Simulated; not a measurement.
# LaSi2 (element-swapped structure): how the settings move a single-point run

How sensitive is a single-point run of LaSi2 (element-swapped structure) to its settings? A reference run comes first, then two runs with altered input.

Method: reference: DFT PBE, plane waves, PAW, scalar-relativistic, no spin polarisation.

2 further runs of the same task are left out: 1 for a known fault of the program, 1 that didn't finish.

### Step 1. The starting structure

The structure is tetragonal, space group I4_1/amd (No. 141). The conventional cell has a = 4.142 Å, b = 4.142 Å, c = 13.650 Å, α = 90.00°, β = 90.00°, γ = 90.00°. Si (site symmetry 2mm) has 3 Si at 2.27 to 2.36 Å and 6 La at 3.08 to 3.14 Å as nearest neighbours. Around La (site symmetry -4m2) lie 12 Si at 3.08 to 3.14 Å.

As a file:

```
CELL_PARAMETERS angstrom
0.00000 4.14202 0.00000
4.14202 0.00000 0.00000
2.07101 2.07101 -6.82515
ATOMIC_POSITIONS crystal
Si 0.41670 0.41670 0.16660
Si 0.16670 0.66670 0.66660
Si 0.33330 0.83330 0.33340
Si 0.58330 0.58330 0.83340
La 0.00000 0.00000 0.00000
La 0.75000 0.25000 0.50000
```

### Step 2. Baseline

input.yaml

```yaml
crystal:
  lattice:
    - [0.0, 4.142023, 0.0]
    - [4.142023, 0.0, 0.0]
    - [2.071012, 2.071012, -6.825151]
  atoms:
    - { symbol: Si, position: [0.4167, 0.4167, 0.1666] }
    - { symbol: Si, position: [0.1667, 0.6667, 0.6666] }
    - { symbol: Si, position: [0.3333, 0.8333, 0.3334] }
    - { symbol: Si, position: [0.5833, 0.5833, 0.8334] }
    - { symbol: La, position: [0.0, 0.0, 0.0] }
    - { symbol: La, position: [0.75, 0.25, 0.5] }
  symmetry: { tolerance: 0.0003 }
kpoints:
  mp_grid: { grid: [5, 5, 5], shift: [0, 0, 0] }
magnetization:
  spin_polarized: false
scf:
  occupations: { method: fermi_dirac }
hamiltonian:
  pseudopotentials: { kind: paw }
  xc: pbe
basis:
  ecutwfc: 420
output:
  forces: true
  stress: true
  eigenvalues: true
```

Launch:

```sh
$ dft run input.yaml --threads 1 --pin off --max-ram 2560MiB --backend cpu --events-out ev --progress --plain --runs-dir out
```

Log (excerpt; [...] marks lines left out):

```text
Warning: RAYON_NUM_THREADS=1 ignored (pool sized by the plan → 1); use --threads N
[...]
Pseudopotentials: kind: paw
Pseudopotential: Si, paw, valence charge 4, recommended cutoff 420 eV (normal), Si.paw
Pseudopotential: La, paw, valence charge 11, recommended cutoff 420 eV (normal), La.paw
Functional definition: PBE
[...]
Crystal: 6 atoms, lattice volume = 117.095 Å³
Basis set: ecut = 420 eV, 2275 PW (Γ), exchange–correlation on 60×60×100 points (8 copies of the dense FFT grid, shifted against one another)
Bands: 25, of which v1, the nominal top of the filled ones, is band 19 counted from 1 (18 counted from 0)
Symmetry: 16 space group operations
Space group: I41/amd (ITA 141), of the structure as read, at distance tolerance 1.5e-3 Å
k-points: 18 of 125
[...]
SCF iter   1: F=—  HF=-15047.099668 eV  |F-HF|=—  |Δ(HF+E_count)|=         —  Δρ=2.35e-3  dr2=7.35e-3  ethr=1.77e-3  ⟨swp⟩=6.3  Hψ=2532  notcnv=0
[...]
SCF iter   6: F=-15047.098542 eV  HF=-15047.098542 eV  |F-HF|=3.97e-9  |Δ(HF+E_count)|=   2.79e-8  Δρ=3.75e-6  dr2=1.96e-8  ethr=2.63e-10  ⟨swp⟩=7.8  Hψ=2182  notcnv=0
[...]
SCF converged after 6 iterations
Free energy (F): -15047.098542 eV
[...]
E sigma→0 (E₀):  -15047.057519 eV
Entropy (-TS):   -0.082046 eV (-13.674 meV/atom)
Fermi energy:    12.328699 eV
[...]
--- Forces (eV/Å), atoms counted from 1 ---
  atom   1  Si     0.00000001     0.00000001    -0.31460615
  atom   2  Si     0.00000001     0.00000001    -0.31460615
  atom   3  Si    -0.00000001    -0.00000001     0.31460615
  atom   4  Si    -0.00000001    -0.00000001     0.31460615
  atom   5  La     0.00000000    -0.00000000     0.00000000
  atom   6  La    -0.00000000     0.00000000     0.00000000
[...]
--- Stress (GPa, compression-positive) ---
        9.770646       0.000000      -0.000000
        0.000000       9.770646      -0.000000
       -0.000000      -0.000000      11.616697
  P = ⅓ Tr σ = 10.3860 GPa (103.860 kbar)
--- Band table (eV; the first three rows and the last of 18) ---
  k-point 0: bands = ["-19.8772", "-19.7992", "-4.3749", "-3.6382", "-3.6382", "-3.6185", "-3.6185", "-3.4285", "0.5460", "3.5668", "3.6853", "8.6544", "8.6544", "9.2200", "9.5538", "9.9722", "9.9722", "11.3773", "11.5553", "12.3350", "13.0607", "13.5306", "13.5306", "13.6218", "13.6218"]
[...]
```

Run time: 3.3 s. Hardware: 1 thread of Arm Neoverse V2, shared host; peak memory 0.36 GiB.

### Step 3. Changing settings: chi_scale 0.3, eigensolver.kind davidson, pseudopotentials.kind nc

input.yaml, as its differences from that of step 2:

```diff
@@ -19,4 +19,6 @@
   occupations: { method: fermi_dirac }
+  initial_density: { chi_scale: 0.3 }
+  eigensolver: { kind: davidson }
 hamiltonian:
-  pseudopotentials: { kind: paw }
+  pseudopotentials: { kind: nc }
   xc: pbe
```

Launch:

```sh
$ dft run input.yaml --threads 1 --pin off --max-ram 2560MiB --backend cpu --events-out ev --progress --plain --runs-dir out
```

Log (excerpt; [...] marks lines left out):

```text
Warning: basis.ecutwfc = 420 eV is below the records' recommended 1496.626244 eV, and the density's cutoff is lower with it unless basis.ecutrho_ratio is high enough to keep the records' density cutoff: compare with a run at a higher cutoff
Warning: RAYON_NUM_THREADS=1 ignored (pool sized by the plan → 1); use --threads N
[...]
Pseudopotentials: kind: nc
Pseudopotential: Si, nc, valence charge 4, recommended cutoff 489.804952 eV (normal), Si.nc.paw
Pseudopotential: La, nc, valence charge 11, recommended cutoff 1496.626244 eV (normal), La.nc.paw
[... 1 set-up line as earlier in the session ...]
[...]
Crystal: 6 atoms, lattice volume = 117.095 Å³
Basis set: ecut = 420 eV, 2275 PW (Γ), exchange–correlation on 60×60×100 points (8 copies of the dense FFT grid, shifted against one another)
Bands: 25, of which v1, the nominal top of the filled ones, is band 19 counted from 1 (18 counted from 0)
[... 2 set-up lines as earlier in the session ...]
k-points: 18 of 125
[...]
the search or the solves at the SCF's close seem to have found levels that the self-consistency loop had missed (the run counts 1). By its estimate they hold under 1e-12 electrons; where the run keeps them, the occupations were computed again with them
[...]
SCF converged after 7 iterations
Free energy (F): -2372.746408 eV
[...]
E sigma→0 (E₀):  -2372.711021 eV
Entropy (-TS):   -0.070774 eV (-11.796 meV/atom)
Fermi energy:    12.635683 eV
[...]
--- Forces (eV/Å), atoms counted from 1 ---
  atom   1  Si     0.00000001     0.00000001    -0.31152992
  atom   2  Si     0.00000001     0.00000001    -0.31152992
  atom   3  Si    -0.00000001    -0.00000001     0.31152992
  atom   4  Si    -0.00000001    -0.00000001     0.31152992
  atom   5  La    -0.00000000    -0.00000000    -0.00000000
  atom   6  La     0.00000000     0.00000000     0.00000000
[...]
--- Stress (GPa, compression-positive) ---
       10.760009       0.000000      -0.000000
        0.000000      10.760009      -0.000000
       -0.000000      -0.000000      12.662360
  P = ⅓ Tr σ = 11.3941 GPa (113.941 kbar)
--- Band table (eV; the first three rows and the last of 18) ---
[... band rows left out ...]
[...]
```

Run time: 4.2 s. Hardware: 1 thread of Arm Neoverse V2, shared host; peak memory 0.28 GiB.

After a change of potentials the difference of the totals has no physical meaning; the pressure goes from 10.4 to 11.4 GPa. The cutoff is far under what these potentials recommend, so these values carry a basis error that can be large.

### Step 4. Changing settings: hubbard.sites [{species: La, l: f, u_eff: 2.0}], hubbard.double_counting fll, ecutrho_ratio 6

input.yaml, as its differences from that of step 2:

```diff
@@ -22,4 +22,6 @@
   xc: pbe
+  hubbard: { sites: [{ species: La, l: f, u_eff: 2.0 }], double_counting: fll }
 basis:
   ecutwfc: 420
+  ecutrho_ratio: 6
 output:
@@ -28 +30,5 @@
   eigenvalues: true
+  write_density: true
+  write_potential: true
+  elf: true
+  volumetric_format: npy
```

Launch:

```sh
$ dft run input.yaml --threads 1 --pin off --max-ram 2560MiB --backend cpu --events-out ev --progress --plain --runs-dir out
```

Log (excerpt; [...] marks lines left out):

```text
Warning: RAYON_NUM_THREADS=1 ignored (pool sized by the plan → 1); use --threads N
Si: projections on atomic orbitals take those of the free atom [Ne] 3s2 3p2, of charge +0.00 (hamiltonian.pseudopotentials.projection_atoms); the dataset's partial waves leave at most 6.1e-8 of an orbital's norm unspanned inside its sphere
La: projections on atomic orbitals take those of the free atom [Kr 4d10] 4f0 5s2 5p6 5d1 6s2, of charge +0.00 (hamiltonian.pseudopotentials.projection_atoms); the dataset's partial waves leave at most 1.9e-5 of an orbital's norm unspanned inside its sphere
[...]
[... 4 set-up lines as earlier in the session ...]
[...]
Crystal: 6 atoms, lattice volume = 117.095 Å³
[...]
SCF iter   6: F=-15046.723207 eV  HF=-15046.723207 eV  |F-HF|=1.16e-9  |Δ(HF+E_count)|=   2.34e-7  Δρ=7.34e-6  dr2=7.00e-8  ethr=2.63e-10  ⟨swp⟩=10.1  Hψ=3941  notcnv=0
[...]
SCF converged after 6 iterations
Free energy (F): -15046.723207 eV
[...]
E sigma→0 (E₀):  -15046.685320 eV
Entropy (-TS):   -0.075773 eV (-12.629 meV/atom)
Fermi energy:    12.420023 eV
[...]
--- Forces (eV/Å), atoms counted from 1 ---
  atom   1  Si     0.00000001     0.00000001    -0.31277415
  atom   2  Si     0.00000001     0.00000001    -0.31277415
  atom   3  Si    -0.00000001    -0.00000001     0.31277415
  atom   4  Si    -0.00000001    -0.00000001     0.31277415
  atom   5  La    -0.00000000    -0.00000000    -0.00000000
  atom   6  La     0.00000000     0.00000000     0.00000000
[...]
--- Stress (GPa, compression-positive) ---
       10.248372       0.000000      -0.000000
        0.000000      10.248372      -0.000000
       -0.000000      -0.000000      12.100291
  P = ⅓ Tr σ = 10.8657 GPa (108.657 kbar)
--- Band table (eV; the first three rows and the last of 18) ---
[... band rows left out ...]
[...]
Occupation matrices written to <dir>
```

Wall time 6.4 s (1 thread of Arm Neoverse V2, shared host); peak memory 0.46 GiB.

Changing the Hubbard U and numerical grids moves the energy by +62.6 meV/atom, and the pressure goes from 10.4 to 10.9 GPa. The U term adds an energy of its own, so the shift says nothing about which run is better.

### Step 5. Side by side

| run | ending | energy change | pressure (GPa) | gap (eV) | force (eV/Å) | cycles | time |
| --- | --- | --- | --- | --- | --- | --- | --- |
| reference | converged | 0 | 10.4 | 0.00 | 0.31 | 6 | 3.3 s |
| 1: chi_scale 0.3, eigensolver.kind davidson, pseudopotentials.kind nc | converged | not comparable | 11.4 | 0.00 | 0.31 | 7 | 4.2 s |
| 2: hubbard.sites [{species: La, l: f, u_eff: 2.0}], hubbard.double_counting fll, ecutrho_ratio 6 | converged | +62.6 meV/atom (U changed: no physical gain or loss) | 10.9 | 0.00 | 0.31 | 6 | 6.4 s |

Times don't compare one to one where runs were asked for different outputs or read a saved state (see the inputs); cycles may leave out searches for a lower state.

Residual by cycle in the longest SCF loop of each run; runs are numbered as in the table. The quantity is the density residual dr2, in eV.

```csv
cycle,reference,run 1,run 2
1,0.00735,5.93,0.502
2,0.00243,1.82,0.187
3,1.1e-4,0.0122,0.00124
4,1.8e-5,0.00111,5.2e-5
5,3.3e-7,8.9e-5,2.4e-6
6,2.0e-8,2.4e-6,7.0e-8
7,-,4.9e-8,-
```

What this shows: Run 1 ran under the cutoff that the potentials recommend, as the log warns, so basis error is mixed into its values, and swamps them where the cutoff is far short. A changed U is a change of model: its shifts are not errors of convergence.

The reference is no final answer either: its mesh is coarse for a cell with so small a gap or none; the structure is made up and not relaxed.
